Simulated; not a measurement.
System: ZnO (zinc blende type), 2 atoms in the cell.

```
Zn O
1.0
     0.00000    2.31000    2.31000
     2.31000    0.00000    2.31000
     2.31000    2.31000    0.00000
Zn O
1 1
Direct
  0.00000 0.00000 0.00000
  0.25000 0.25000 0.25000
```

Computed with a development build, HSE06, plane waves, PAW datasets (generated soft set 1).

Cutoff 420 eV; exchange singularity: regularized; k-mesh 6×6×6 Γ-centred; Fermi–Dirac smearing of 0.02 eV; no spin polarisation.

Q: How large is the gap on this mesh, is it direct, and where do the band edges lie (fractions of the reciprocal vectors of this cell)?

A: 2.30 eV, direct at (0.000, 0.000, 0.000).

Q: List the levels near the gap at (0.000, 0.000, 0.000), (0.000, 0.000, -0.500), (0.000, 0.167, 0.167), (0.000, 0.167, -0.333), in eV from the top of the valence band (v1 is the highest filled band, c1 the lowest empty one).

A: 
| k | v4 | v3 | v2 | v1 | c1 | c2 | c3 |
| --- | --- | --- | --- | --- | --- | --- | --- |
| (0.000, 0.000, 0.000) | -5.59 | 0.00 | 0.00 | 0.00 | 2.30 | 15.41 | 15.41 |
| (0.000, 0.000, -0.500) | -5.52 | -4.99 | -0.80 | -0.80 | 7.31 | 9.83 | 15.04 |
| (0.000, 0.167, 0.167) | -5.56 | -1.35 | -0.52 | -0.52 | 4.25 | 13.59 | 15.44 |
| (0.000, 0.167, -0.333) | -5.47 | -4.04 | -1.68 | -0.81 | 7.59 | 10.52 | 13.11 |

This cubic structure is a model: it isn't the usual form of the substance at ambient conditions, and such phases are metastable or hypothetical.
